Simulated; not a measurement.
Level of theory: DFT PBE, scalar-relativistic, plane waves, PAW. All cells share a 420 eV cutoff and Γ-centred k meshes spaced at most about 0.3 Å⁻¹ (about 0.25 or finer for metals, 2π included). No spin polarisation.

These are static total energies at zero pressure.

Compare these two cells of TaH, each relaxed at this level.

1.

Space group Cccm (No. 66). a = 3.508 Å, b = 4.835 Å, c = 4.881 Å, α = 90.00°, β = 90.00°, γ = 90.00°
| atom | site | symmetry | x | y | z |
| --- | --- | --- | --- | --- | --- |
| Ta | 4f | ..2/m | 0.2500 | 0.7500 | 0.0000 |
| H | 4a | 222 | 0.0000 | 0.0000 | 0.7500 |

2.

Space group P6_3/mmc (No. 194). a = 2.952 Å, b = 2.952 Å, c = 5.355 Å, α = 90.00°, β = 90.00°, γ = 120.00°
| atom | site | symmetry | x | y | z |
| --- | --- | --- | --- | --- | --- |
| Ta | 2c | -6m2 | 0.3333 | 0.6667 | 0.2500 |
| H | 2a | -3m. | 0.0000 | 0.0000 | 0.5000 |

Question: Which is lower in energy, and by how much?

Answer: Cell 1 is lower, by 100 meV/atom. Cell 1 has space group Cccm (No. 66), 10.3 Å³/atom and no gap on its mesh; cell 2 has the anti-nickel arsenide type, space group P6_3/mmc (No. 194), 10.1 Å³/atom and no gap. Counting H atoms around Ta (those within 1.25 times the shortest such distance or 1.15 times the sum of covalent radii, 1.27 where that leaves under three), cell 1 has Ta 4 and cell 2 has Ta 6. In cell 1, Ta is surrounded by 4 H at 1.93 Å and 8 Ta at 2.99–3.01 Å; around H lie 4 Ta at 1.93 Å. In cell 2, Ta has 6 H at 2.17 Å and 6 Ta at 2.95 Å; H is surrounded by 6 Ta at 2.17 Å. Origin: cell 1, invented, then shaken at random and relaxed again; cell 2, invented.

These runs have no spin–orbit coupling, which can matter for Ta. With hydrogen, zero-point motion can shift such differences by 10 meV/atom or more. Cells relaxed within their symmetry can be saddle points.
